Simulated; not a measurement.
Level of theory: DFT PBE, scalar-relativistic, plane waves, PAW. All cells share a 420 eV cutoff and Γ-centred k meshes spaced at most about 0.3 Å⁻¹ (about 0.25 or finer for metals, 2π included). No spin polarisation.

All energies are static (0 K, no zero-point motion).

**Question.** Which of these relaxed structures of ZrTi₂B₃ is the lowest in energy?
1.

Space group Cmcm (No. 63). a = 3.370 Å, b = 26.651 Å, c = 3.115 Å, α = 90.00°, β = 90.00°, γ = 90.00°
```tsv
atom	site	symmetry	x	y	z
Zr	4c	m2m	0.5000	0.4477	0.7500
Ti	4c	m2m	0.5000	0.2159	0.2500
Ti	4c	m2m	0.5000	0.1262	0.7500
B	4c	m2m	0.5000	0.0168	0.7500
B	4c	m2m	0.0000	0.1525	0.2500
B	4c	m2m	0.0000	0.1898	0.7500
```

2.

Space group P6/mmm (No. 191). a = 4.941 Å, b = 4.941 Å, c = 3.545 Å, α = 90.00°, β = 90.00°, γ = 120.00°
```tsv
atom	site	symmetry	x	y	z
Zr	1b	6/mmm	0.0000	0.0000	0.5000
Ti	2c	-6m2	0.6667	0.3333	0.0000
B	3g	mmm	0.5000	0.5000	0.5000
```

3.

Space group P-6m2 (No. 187). a = 4.787 Å, b = 4.787 Å, c = 3.886 Å, α = 90.00°, β = 90.00°, γ = 120.00°
| atom | site | symmetry | x | y | z |
| --- | --- | --- | --- | --- | --- |
| Zr | 1a | -6m2 | 0.0000 | 0.0000 | 0.0000 |
| Ti | 1f | -6m2 | 0.6667 | 0.3333 | 0.5000 |
| Ti | 1c | -6m2 | 0.3333 | 0.6667 | 0.0000 |
| B | 3k | mm2 | 0.2057 | 0.7943 | 0.5000 |

**Answer.** 1. The next of these, cell 2, lies 0.38 eV/atom higher. Counting B atoms around Ti and Zr (those within 1.25 times the shortest such distance or 1.15 times the sum of covalent radii, 1.27 where that leaves under three; a plus sign parts nearer from farther groups; a slash parts the counts of unlike sites): cell 1 has Zr 7, Ti 6+1/7; cell 2 has Zr 6, Ti 6; cell 3 has Zr 6, Ti 6. Cell 1 holds B–B chains (shortest 1.80 Å); cell 3 holds B–B units of three or more atoms (shortest 1.83 Å) (bonds between like non-metal atoms; other contacts aren't counted). All come from invented guesses.

Cells relaxed within their symmetry can be saddle points. Some types were kept out of the candidates beforehand, so the set may lack a known form.
